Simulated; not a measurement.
System: Gd$_{2}$O$_{3}$, 5 atoms in the cell.

```xyz
5
Lattice="3.7400 0.0000 0.0000 -1.8700 3.2389 0.0000 0.0000 0.0000 5.8800" Properties=species:S:1:pos:R:3 pbc="T T T"
Gd    0.0000    2.1593    1.4700
Gd    1.8700    1.0796    4.4100
O     0.0000    0.0000    0.0000
O     0.0000    2.1593    3.7926
O     1.8700    1.0796    2.0874
```

Level of theory: r²SCAN, all-electron LAPW, point nucleus (development build).

k-mesh 5×5×3 Γ-centred; Fermi–Dirac smearing of 0.05 eV; starting moments Gd1 7, Gd2 -7 μB; no spin–orbit coupling.

Q: How large is the gap on this mesh, is it direct, and where do the band edges lie (fractions of the reciprocal vectors of this cell)?

A: 4.45 eV, indirect from (0.000, 0.000, 0.000) to (0.200, 0.400, 0.000); the smallest direct gap is 4.59 eV.

Q: List the levels near the gap for spin up at (0.000, 0.000, 0.000), (0.000, 0.200, 0.000), (0.000, 0.200, 0.333), (0.200, 0.200, 0.000), (0.200, 0.400, 0.000), in eV from the top of the valence band (v1 is the highest filled band, c1 the lowest empty one).

A: 
```json
{"k": "(0.000, 0.000, 0.000)", "v4": "-1.56", "v3": "-0.35", "v2": "-0.35", "v1": "0.00", "c1": "4.59", "c2": "4.91", "c3": "4.91"}
{"k": "(0.000, 0.200, 0.000)", "v4": "-1.10", "v3": "-0.99", "v2": "-0.50", "v1": "-0.21", "c1": "4.62", "c2": "4.87", "c3": "4.89"}
{"k": "(0.000, 0.200, 0.333)", "v4": "-1.45", "v3": "-0.71", "v2": "-0.43", "v1": "-0.26", "c1": "4.67", "c2": "4.87", "c3": "4.89"}
{"k": "(0.200, 0.200, 0.000)", "v4": "-1.20", "v3": "-1.17", "v2": "-0.58", "v1": "-0.40", "c1": "4.56", "c2": "4.82", "c3": "4.89"}
{"k": "(0.200, 0.400, 0.000)", "v4": "-1.25", "v3": "-0.88", "v2": "-0.60", "v1": "-0.49", "c1": "4.45", "c2": "4.78", "c3": "4.88"}
```

Q: List the levels near the gap for spin down at (0.000, 0.000, 0.000), (0.000, 0.200, 0.000), (0.000, 0.200, 0.333), (0.200, 0.200, 0.000), (0.200, 0.400, 0.000), in eV from the top of the valence band (v1 is the highest filled band, c1 the lowest empty one).

A: 
```json
{"k": "(0.000, 0.000, 0.000)", "v4": "-1.56", "v3": "-0.35", "v2": "-0.35", "v1": "0.00", "c1": "4.59", "c2": "4.91", "c3": "4.91"}
{"k": "(0.000, 0.200, 0.000)", "v4": "-1.10", "v3": "-0.99", "v2": "-0.50", "v1": "-0.21", "c1": "4.62", "c2": "4.87", "c3": "4.89"}
{"k": "(0.000, 0.200, 0.333)", "v4": "-1.45", "v3": "-0.71", "v2": "-0.43", "v1": "-0.26", "c1": "4.67", "c2": "4.87", "c3": "4.89"}
{"k": "(0.200, 0.200, 0.000)", "v4": "-1.20", "v3": "-1.17", "v2": "-0.58", "v1": "-0.40", "c1": "4.56", "c2": "4.82", "c3": "4.89"}
{"k": "(0.200, 0.400, 0.000)", "v4": "-1.25", "v3": "-0.88", "v2": "-0.60", "v1": "-0.49", "c1": "4.45", "c2": "4.78", "c3": "4.88"}
```

A gap read on the mesh is an upper bound of this method's gap, since the mesh can miss a band edge. The cell is a model and need not be the structure known for this compound. Spin–orbit coupling is left out; with heavy elements it can shift the gap and split levels by tenths of an eV. With an open f shell the self-consistent state may not be the lowest one. Semilocal functionals give gaps that mostly lie well below measured ones.
